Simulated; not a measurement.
## Surface calculation: hcp Ru (10-10), 6 layers

The slab is cut from the hcp crystal, the stable phase, as relaxed on PAW files (13.49 Å³/atom), with 16 Å of vacuum and a dipole correction:

```xyz
6
Lattice="2.7029 0.0000 0.0000 0.0000 4.2644 0.0000 0.0000 0.0000 21.4618" Properties=species:S:1:pos:R:3 pbc="T T T"
Ru    2.0272    3.1983    8.0000
Ru    0.6757    1.0661    8.7803
Ru    0.6757    3.1983   10.3408
Ru    2.0272    1.0661   11.1210
Ru    2.0272    3.1983   12.6815
Ru    0.6757    1.0661   13.4618
```

Level of theory: DFT with r²SCAN, scalar-relativistic, in the program; a Γ-centred 12×8×1 k mesh, Fermi–Dirac smearing of 0.05 eV, no spin polarisation. LAPW: all electrons, basis error target 1 meV/atom; PAW: frozen-core files, cutoff 500 eV.

The bulk energy comes from a cell in the slab's orientation on a 12×8×7 mesh. The surface energy is (E(slab) − N·E(bulk))/2A at zero smearing, the mean of both faces; thin slabs carry quantum-size effects.

The PAW files were made under PBE.

As cut, the LAPW slab lies 4.706 eV above 6 atoms of bulk. What surface energy is that?

Over two faces of 11.53 Å² it is 204.2 meV/Å², and times 16.02 J/m² per eV/Å² that gives γ = 3.271 J/m².

```tsv
method	γ as cut (J/m²)	γ relaxed (J/m²)	Φ as cut (eV)	Φ relaxed (eV)
LAPW	3.271	?	4.75	4.80
```

Give the missing entry: row "LAPW", column "γ relaxed (J/m²)".

3.166.

How do the spacings between the planes relax?

From the bottom face up: d12 -17.7 % of 0.780 Å, d23 +2.0 % of 1.561 Å, d34 -6.4 % of 0.780 Å, d45 +2.0 % of 1.561 Å, d56 -17.7 % of 0.780 Å.

What changes if the vacuum is set to 7 Å?

LAPW then gives: no gap, work function 4.79 eV; PAW: no gap, work function 4.64 (top) and 4.69 (bottom) eV. The program warns that the vacuum is too thin.

A 3d core hole is made on one atom of each kind in every 1×1 cell (PAW hole dataset, neutral cell, valence without spin). What does it cost by layer?

layer 1 281.52 eV, layer 2 281.81 eV, layer 3 282.22 eV. Shifts between layers mean more than the absolute values, and a whole layer of holes screens otherwise than one hole.

Run times: 9 timed runs behind this (inputs of 4 to 6 atoms) needed 6.8 s to 5.6 min of wall time each (median 1.8 min), on 2 threads of Intel Xeon 6975P-C (Granite Rapids). Launch command: `dft run input.yaml --threads 2 --pin off --max-ram 4096MiB --backend cpu --events-out ev --progress --plain --runs-dir out`. The hosts were shared with other jobs. The program was a development build.
